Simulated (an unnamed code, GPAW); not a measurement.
# Screening of a field by H-GaAs-Cl chair under Sb2Se3 quintuple layer, AA', part 2 of 3

How does H-GaAs-Cl chair under Sb2Se3 quintuple layer, AA' screen a perpendicular field?

GPAW 26.7.0 and the unnamed code; unnamed-code plane waves; layer without images along its normal, relaxation of atoms and in-plane cell, with D3(BJ) dispersion; PAW set soft_1 (the session's first sound run).

So far. Step 2 (Relaxation): The relaxation lowered the energy of the cell by 0.166 eV.

## (3) Plane waves, PBE

The work function is the vacuum plateau of the electrostatic potential less the Fermi level; a dipole layer lets the two faces have plateaus of their own.

This step: GPAW, PAW setups; slab in vacuum (GPAW 26.7.0).

The cell differs from the one that the last finished run ended in (c 52.687 → 29.236 Å).

Input file run.py:

```python
import json
import numpy as np
from ase import Atoms
from gpaw import GPAW, PW

slab = Atoms(
    ['Cl', 'As', 'Ga', 'H', 'Se', 'Sb', 'Se', 'Sb', 'Se'],
    positions=[
        [2.01591, 1.16389, 8.00000],
        [2.01591, 1.16389, 10.18314],
        [0.00000, 2.32777, 10.96981],
        [0.00000, 2.32777, 12.53720],
        [-0.00000, 0.00000, 14.39518],
        [2.01591, 1.16389, 15.94749],
        [0.00000, 2.32777, 17.81275],
        [-0.00000, 0.00000, 19.68155],
        [2.01591, 1.16389, 21.23559]],
    cell=[[4.03182, -0.0, -0.0], [-2.01591, 3.49166, -0.0], [-0.0, -0.0, 29.2356]],
    pbc=[True, True, False])

slab.calc = GPAW(mode=PW(500), xc='PBE', kpts={'size': (9, 9, 1), 'gamma': True},
                 occupations={'name': 'fermi-dirac', 'width': 0.05}, nbands='200%',
                 convergence={'density': 1e-05}, maxiter=200,
                 poissonsolver={'dipolelayer': 'xy'},
                 symmetry={'tolerance': 1e-3}, txt='slab.txt')
result = {}
energy = slab.get_potential_energy()
fermi = slab.calc.get_fermi_level()
v = slab.calc.get_electrostatic_potential().mean((0, 1)) - fermi
n = slab.calc.get_pseudo_density().mean((0, 1))
L = slab.cell[2, 2]
z = np.arange(len(v)) * L / len(v)
low, high = slab.positions[:, 2].min(), slab.positions[:, 2].max()
below, above = np.interp([low - 5.8, high + 5.8], z, v)
slopes = [np.interp(x, z, np.gradient(v, z)) for x in (low - 5.8, high + 5.8)]
eps = np.array([[slab.calc.get_eigenvalues(k, s) for k in range(len(slab.calc.get_ibz_k_points()))]
                for s in range(slab.calc.get_number_of_spins())]) - fermi
top, bottom = eps[eps < 0].max(), eps[eps > 0].min()
dipole = slab.get_dipole_moment()[2]
print(f'energy {energy:.4f} eV, Fermi level {fermi:.4f} eV, dipole {dipole:.5f} e A')
print(f'potential 5.8 A off the faces, from the Fermi level: lower {below:.4f} eV, upper {above:.4f} eV')
print(f'slope of the potential there: lower {slopes[0]:.5f}, upper {slopes[1]:.5f} eV/A')
print(f'nearest levels on the mesh: {top:.4f} and {bottom:.4f} eV')
print('magnetic moment', round(slab.get_magnetic_moment(), 3))
result.update(energy=energy, fermi=fermi, dipole=dipole, below=below, above=above, slopes=slopes, edges=[top, bottom],
              z=z.tolist(), v=v.tolist(), n=n.tolist(), positions=slab.positions.tolist(),
              forces=slab.get_forces(apply_constraint=False).tolist(), moments=slab.get_magnetic_moments().tolist())
json.dump(result, open('result.json', 'w'))
```

Command:

```sh
> OMP_NUM_THREADS=1 OPENBLAS_NUM_THREADS=1 python run.py
```

What it wrote:

```text
energy -33.9120 eV, Fermi level -0.0035 eV, dipole 0.04524 e A
potential 5.8 A off the faces, from the Fermi level: lower 5.7055 eV, upper 5.1260 eV
slope of the potential there: lower 0.00017, upper 0.00023 eV/A
nearest levels on the mesh: -0.3343 and 0.2108 eV
magnetic moment 0.0
```

Numbers from this step:

| Quantity | Value |
| --- | --- |
| dipole along the normal | 0.04524 e·Å |
| levels nearest the Fermi level on the mesh | -0.3343, 0.2108 eV from the Fermi level |
| upper work function | 5.126 eV |
| lower work function | 5.705 eV |
| upper ionisation energy | 5.460 eV |

The electrostatic potential energy of an electron (without an applied field's), less the Fermi level, planar mean oscillates, so the rows of the table below give means over windows of 1 Å about each position, cut where the curve ends. Its maxima inside the range that stand out by 2 % of the span (Å: eV): 9.0: 2.74, 13.1: 3.77, 15.1: -4.50, 17.0: -1.31, 18.6: -1.28, 20.6: -4.46. Its minima: 7.9: -8.26, 10.3: -12.9, 14.4: -12.9, 15.9: -14.7, 17.8: -12.6, 19.7: -14.7, 21.2: -12.8.

Electrostatic potential energy of an electron (without an applied field's), less the Fermi level, planar mean against z; means over each step:

z (Å), electrostatic potential energy of an electron (without an applied field's), less the Fermi level, planar mean (eV) and a bar from the least value:
```
        0        5.6 ##############################
        1        5.7 ##############################
        2        5.7 ##############################
        3        5.7 ##############################
        4        5.7 ##############################
        5        5.7 ##############################
        6        5.7 ##############################
        7        4.3 ############################
        8       -4.6 ############
        9        1.6 #######################
       10       -8.8 #####
       11       -8.6 #####
       12        1.6 #######################
       13        3.3 ##########################
       14       -5.5 ###########
       15       -7.0 ########
       16      -11.6 
       17       -3.2 ###############
       18       -8.3 ######
       19       -5.1 ###########
       20      -10.3 ##
       21       -8.9 #####
       22        0.1 ####################
       23        4.8 ############################
       24        5.1 #############################
       25        5.1 #############################
       26        5.1 #############################
       27        5.1 #############################
       28        5.1 #############################
       29        5.2 #############################
```

The pseudo valence density, planar mean oscillates, so the rows of the table below give means over windows of 1 Å about each position, cut where the curve ends. Its maxima inside the range that stand out by 2 % of the span (Å: e/Å³): 8.2: 0.336, 10.6: 0.319, 11.5: 0.148, 14.1: 0.263, 15.9: 1.12, 17.4: 0.299, 18.3: 0.298, 19.7: 1.12, 21.6: 0.262. Its minima: 9.1: 0.119, 11.1: 0.109, 13.0: 0.0661, 14.4: 0.164, 16.8: 0.233, 17.7: 0.177, 18.8: 0.232, 21.2: 0.164.

The pseudo valence density, planar mean by z; means over each step:

```tsv
z (Å)	pseudo valence density, planar mean (e/Å³)
5	8.4e-5
6	0.00307
7	0.0910
8	0.316
9	0.162
10	0.227
11	0.181
12	0.112
13	0.0850
14	0.207
15	0.332
16	0.788
17	0.270
18	0.241
19	0.394
20	0.703
21	0.262
22	0.159
23	0.0142
24	7.5e-4
25	4.0e-5
```

Force by atom:

```tsv
atom	x (eV/Å)	y (eV/Å)	z (eV/Å)	size
Cl1	0.000	0.000	-0.137	0.137
As2	0.000	0.000	-0.066	0.066
Ga3	0.000	0.000	-0.426	0.426
H4	0.000	0.000	0.466	0.466
Se5	0.000	0.000	0.001	0.001
Sb6	0.000	0.000	-0.037	0.037
Se7	0.000	0.000	0.010	0.010
Sb8	0.000	0.000	0.100	0.100
Se9	0.000	0.000	0.088	0.088
```

The layer is gapped, so the Fermi level lies somewhere inside the gap, set by smearing and numerics, and these work functions are no property of the material; the band edges below the vacuum level are. The potential is flat to 2.3e-4 eV/Å where it is read, so the vacuum is wide enough. The geometry is the other program's minimum (found with a dispersion term); here the largest force on a free atom is 0.47 eV/Å.

## (4) Field on

A uniform field along the normal polarises the slab; the atoms stay fixed, so this is the electronic response alone.

run.py, as its differences from that of step 3:

```diff
@@ -4,2 +4,3 @@
 from gpaw import GPAW, PW
+from gpaw.external import ConstantElectricField
 
@@ -24,2 +25,3 @@
                  poissonsolver={'dipolelayer': 'xy'},
+                 external=ConstantElectricField(-0.2, [0, 0, 1]),
                  symmetry={'tolerance': 1e-3}, txt='slab.txt')
```

What it wrote:

```text
energy -33.9244 eV, Fermi level -0.0726 eV, dipole -0.16971 e A
potential 5.8 A off the faces, from the Fermi level: lower 4.4338 eV, upper 6.6153 eV
slope of the potential there: lower -0.00077, upper -0.00072 eV/A
nearest levels on the mesh: -0.2255 and 0.1743 eV
magnetic moment 0.0
```

This step gave:

```
dipole along the normal                                         : -0.1697 e·Å
levels nearest the Fermi level on the mesh                      : -0.2255, 0.1743 eV from the Fermi level
potential below the slab, the applied field's own ramp left out : 4.434 eV from the Fermi level
potential above the slab, the applied field's own ramp left out : 6.615 eV from the Fermi level
```

The electrostatic potential energy of an electron (without an applied field's), less the Fermi level, planar mean oscillates, so the rows of the table below give means over windows of 1 Å about each position, cut where the curve ends. Its maxima inside the range that stand out by 2 % of the span (Å: eV): 9.0: 1.78, 13.1: 3.49, 15.1: -4.44, 17.0: -0.875, 18.6: -0.524, 20.6: -3.32, 28.1: 6.62. Its minima: 7.9: -9.39, 10.3: -13.6, 14.4: -12.9, 15.9: -14.5, 17.8: -12.0, 19.7: -13.7, 21.2: -11.6.

The electrostatic potential energy of an electron (without an applied field's), less the Fermi level, planar mean by z; means over each step:

```tsv
z (Å)	electrostatic potential energy of an electron (without an applied field's), less the Fermi level, planar mean (eV)
0	4.85
1	4.43
2	4.43
3	4.43
4	4.43
5	4.43
6	4.40
7	3.03
8	-5.70
9	0.623
10	-9.55
11	-9.23
12	1.16
13	2.99
14	-5.65
15	-6.96
16	-11.4
17	-2.79
18	-7.66
19	-4.29
20	-9.25
21	-7.68
22	1.50
23	6.30
24	6.60
25	6.61
26	6.62
27	6.62
28	6.62
29	6.43
```

Force by atom:

```tsv
atom	x (eV/Å)	y (eV/Å)	z (eV/Å)	size
Cl1	0.000	0.000	-0.072	0.072
As2	0.000	0.000	-0.123	0.123
Ga3	0.000	0.000	-0.463	0.463
H4	0.000	0.000	0.493	0.493
Se5	0.000	0.000	0.014	0.014
Sb6	0.000	0.000	-0.071	0.071
Se7	0.000	0.000	0.052	0.052
Sb8	0.000	0.000	0.064	0.064
Se9	0.000	0.000	0.105	0.105
```

The dipole is now -0.170 e Å, against 0.045 in the run without a field.

## (5) In a field

run.py, as its differences from that of step 4:

```diff
@@ -25,3 +25,3 @@
                  poissonsolver={'dipolelayer': 'xy'},
-                 external=ConstantElectricField(-0.2, [0, 0, 1]),
+                 external=ConstantElectricField(-0.1, [0, 0, 1]),
                  symmetry={'tolerance': 1e-3}, txt='slab.txt')
```

What it wrote:

```text
energy -33.9129 eV, Fermi level -0.0476 eV, dipole -0.06211 e A
potential 5.8 A off the faces, from the Fermi level: lower 5.0804 eV, upper 5.8787 eV
slope of the potential there: lower -0.00030, upper -0.00023 eV/A
nearest levels on the mesh: -0.2880 and 0.2015 eV
magnetic moment 0.0
```

This step gave:

```
dipole along the normal                                         : -0.06211 e·Å
levels nearest the Fermi level on the mesh                      : -0.2880, 0.2015 eV from the Fermi level
potential below the slab, the applied field's own ramp left out : 5.080 eV from the Fermi level
potential above the slab, the applied field's own ramp left out : 5.879 eV from the Fermi level
```

The electrostatic potential energy of an electron (without an applied field's), less the Fermi level, planar mean oscillates, so the rows of the table below give means over windows of 1 Å about each position, cut where the curve ends. Its maxima inside the range that stand out by 2 % of the span (Å: eV): 9.0: 2.27, 13.1: 3.64, 15.1: -4.46, 17.0: -1.08, 18.6: -0.895, 20.6: -3.88. Its minima: 7.9: -8.81, 10.3: -13.3, 14.4: -12.9, 15.9: -14.6, 17.8: -12.3, 19.7: -14.2, 21.2: -12.2.

Table of electrostatic potential energy of an electron (without an applied field's), less the Fermi level, planar mean by z; means over each step:

```tsv
z (Å)	electrostatic potential energy of an electron (without an applied field's), less the Fermi level, planar mean (eV)
0	5.23
1	5.08
2	5.08
3	5.08
4	5.08
5	5.08
6	5.04
7	3.66
8	-5.13
9	1.11
10	-9.14
11	-8.92
12	1.39
13	3.15
14	-5.57
15	-6.97
16	-11.5
17	-3.00
18	-7.97
19	-4.70
20	-9.75
21	-8.29
22	0.810
23	5.58
24	5.86
25	5.88
26	5.88
27	5.88
28	5.88
29	5.81
```

Force by atom:

```tsv
atom	x (eV/Å)	y (eV/Å)	z (eV/Å)	size
Cl1	0.000	0.000	-0.105	0.105
As2	0.000	0.000	-0.095	0.095
Ga3	0.000	0.000	-0.445	0.445
H4	0.000	0.000	0.479	0.479
Se5	0.000	0.000	0.008	0.008
Sb6	0.000	0.000	-0.053	0.053
Se7	0.000	0.000	0.031	0.031
Sb8	0.000	0.000	0.081	0.081
Se9	0.000	0.000	0.096	0.096
```

The dipole is now -0.0621 e Å, against 0.045 in the run without a field.

## (6) In a field

run.py, as its differences from that of step 5:

```diff
@@ -25,3 +25,3 @@
                  poissonsolver={'dipolelayer': 'xy'},
-                 external=ConstantElectricField(-0.1, [0, 0, 1]),
+                 external=ConstantElectricField(-0.05, [0, 0, 1]),
                  symmetry={'tolerance': 1e-3}, txt='slab.txt')
```

What it wrote:

```text
energy -33.9111 eV, Fermi level -0.0274 eV, dipole -0.00849 e A
potential 5.8 A off the faces, from the Fermi level: lower 5.3949 eV, upper 5.5040 eV
slope of the potential there: lower -0.00007, upper -0.00002 eV/A
nearest levels on the mesh: -0.3280 and 0.2080 eV
magnetic moment 0.0
```

## (7) Field on

run.py, as its differences from that of step 6:

```diff
@@ -25,3 +25,3 @@
                  poissonsolver={'dipolelayer': 'xy'},
-                 external=ConstantElectricField(-0.05, [0, 0, 1]),
+                 external=ConstantElectricField(0.05, [0, 0, 1]),
                  symmetry={'tolerance': 1e-3}, txt='slab.txt')
```

What it wrote:

```text
energy -33.9156 eV, Fermi level 0.0222 eV, dipole 0.09866 e A
potential 5.8 A off the faces, from the Fermi level: lower 6.0146 eV, upper 4.7464 eV
slope of the potential there: lower 0.00040, upper 0.00045 eV/A
nearest levels on the mesh: -0.3321 and 0.2117 eV
magnetic moment 0.0
```

## (8) Field on

run.py, as its differences from that of step 7:

```diff
@@ -25,3 +25,3 @@
                  poissonsolver={'dipolelayer': 'xy'},
-                 external=ConstantElectricField(0.05, [0, 0, 1]),
+                 external=ConstantElectricField(0.1, [0, 0, 1]),
                  symmetry={'tolerance': 1e-3}, txt='slab.txt')
```

What it wrote:

```text
energy -33.9219 eV, Fermi level 0.0489 eV, dipole 0.15215 e A
potential 5.8 A off the faces, from the Fermi level: lower 6.3222 eV, upper 4.3664 eV
slope of the potential there: lower 0.00063, upper 0.00068 eV/A
nearest levels on the mesh: -0.3308 and 0.2117 eV
magnetic moment 0.0
```

The electrostatic potential energy of an electron (without an applied field's), less the Fermi level, planar mean oscillates, so the rows of the table below give means over windows of 1 Å about each position, cut where the curve ends. Its maxima inside the range that stand out by 2 % of the span (Å: eV): 1.1: 6.32, 9.0: 3.20, 13.1: 3.90, 15.1: -4.55, 17.0: -1.55, 18.6: -1.68, 20.6: -5.04. Its minima: 7.9: -7.72, 10.3: -12.6, 14.4: -12.9, 16.0: -14.8, 17.8: -12.9, 19.7: -15.2, 21.2: -13.5.

The electrostatic potential energy of an electron (without an applied field's), less the Fermi level, planar mean by z; means over each step:

z (Å), electrostatic potential energy of an electron (without an applied field's), less the Fermi level, planar mean (eV) and a bar from the least value:
```
        0        6.0 #############################
        1        6.3 ##############################
        2        6.3 ##############################
        3        6.3 ##############################
        4        6.3 ##############################
        5        6.3 ##############################
        6        6.3 ##############################
        7        4.9 ############################
        8       -4.0 #############
        9        2.0 #######################
       10       -8.4 ######
       11       -8.4 ######
       12        1.8 ######################
       13        3.4 #########################
       14       -5.5 ##########
       15       -7.0 ########
       16      -11.8 
       17       -3.5 ##############
       18       -8.6 #####
       19       -5.6 ##########
       20      -10.8 ##
       21       -9.5 ####
       22       -0.6 ###################
       23        4.1 ##########################
       24        4.4 ###########################
       25        4.4 ###########################
       26        4.4 ###########################
       27        4.4 ###########################
       28        4.4 ###########################
       29        4.5 ###########################
```

The dipole is now 0.152 e Å, against 0.045 in the run without a field.

## (9) In a field

run.py, as its differences from that of step 8:

```diff
@@ -25,3 +25,3 @@
                  poissonsolver={'dipolelayer': 'xy'},
-                 external=ConstantElectricField(0.1, [0, 0, 1]),
+                 external=ConstantElectricField(0.2, [0, 0, 1]),
                  symmetry={'tolerance': 1e-3}, txt='slab.txt')
```

What it wrote:

```text
energy -33.9425 eV, Fermi level 0.1023 eV, dipole 0.25922 e A
potential 5.8 A off the faces, from the Fermi level: lower 6.9383 eV, upper 3.6062 eV
slope of the potential there: lower 0.00110, upper 0.00115 eV/A
nearest levels on the mesh: -0.3291 and 0.2108 eV
magnetic moment 0.0
```

The dipole is now 0.259 e Å, against 0.045 in the run without a field.

## (10) Field on

run.py, as its differences from that of step 9:

```diff
@@ -25,3 +25,3 @@
                  poissonsolver={'dipolelayer': 'xy'},
-                 external=ConstantElectricField(0.2, [0, 0, 1]),
+                 external=ConstantElectricField(0.3, [0, 0, 1]),
                  symmetry={'tolerance': 1e-3}, txt='slab.txt')
```

What it wrote:

```text
energy -33.9737 eV, Fermi level 0.1557 eV, dipole 0.36620 e A
potential 5.8 A off the faces, from the Fermi level: lower 7.5545 eV, upper 2.8474 eV
slope of the potential there: lower 0.00157, upper 0.00162 eV/A
nearest levels on the mesh: -0.3275 and 0.2095 eV
magnetic moment 0.0
```

(Continued in part 3 of 3.)

[Logs are printed without paths, hosts, clocks, repeated set-up lines and the standing remarks that a program may print on its own settings, such as how far it seeks lower states.]

[Hosts, paths, dates, database ids (printed as entryN), source tags and the programs' standing remarks are cut or masked in the printed files.]
